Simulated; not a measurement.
The calculation used an electronic-structure code, DFT PBE, scalar-relativistic, plane waves, PAW. All cells share a 420 eV cutoff and Γ-centred k meshes spaced about 0.3 Å⁻¹ or finer (0.25 for metals, 2π included). No spin polarisation in the final relaxations.

All energies are static (0 K, no zero-point motion). All come from trial cells, and lower structures may exist.

Question: Which of these relaxed structures of CuGe₃Sb₂I is the lowest in energy?
A.

```
CELL_PARAMETERS angstrom
4.10050 0.00000 0.00000
0.00000 10.01362 0.00000
0.00000 0.00000 4.41476
ATOMIC_POSITIONS crystal
Cu 0.50000 0.50000 0.41587
Ge 0.50000 0.63540 0.93508
Ge 0.50000 0.36460 0.93508
Ge 0.00000 0.00000 0.61853
Sb 0.00000 0.70112 0.55462
Sb 0.00000 0.29888 0.55462
I 0.50000 0.00000 0.12291
```

B.

```
CELL_PARAMETERS angstrom
3.83830 0.00000 0.00000
0.00000 3.83830 0.00000
0.00000 0.00000 12.47772
ATOMIC_POSITIONS crystal
Cu 0.00000 0.00000 0.50000
Ge 0.00000 0.00000 0.30974
Ge 0.00000 0.00000 0.69026
Ge 0.50000 0.50000 0.50000
Sb 0.50000 0.50000 0.75960
Sb 0.50000 0.50000 0.24040
I 0.50000 0.50000 0.00000
```

Answer: A. It has space group Pmm2 (No. 25); the next, B, with space group P4/mmm (No. 123), lies 35 meV/atom higher. The shortest distance is 2.52 Å (Cu–Ge) in the lowest and 2.37 Å (Cu–Ge) in the next. Even the lowest lies +0.16 eV/atom against the elements.

Spin–orbit coupling, which can matter for I and Sb, is left out. No Hubbard U is applied to the 3d shell of Cu. Cells relaxed within their symmetry can be saddle points. Some candidate types were left out of the draw beforehand, so a known form may be missing.

Cost: 4 of the runs behind this (PBE cell relaxation; inputs of 7 atoms) needed 2.5 to 7.6 min of wall time each, on 1 to 4 threads of Intel Xeon Platinum 8259CL (Skylake/Cascade Lake). Launch command of the longest: `dft run input.yaml --threads 1 --pin off --max-ram 2560MiB --backend cpu --events-out ev --progress --plain --runs-dir out`. The hosts were shared with other jobs. The program was a development build.
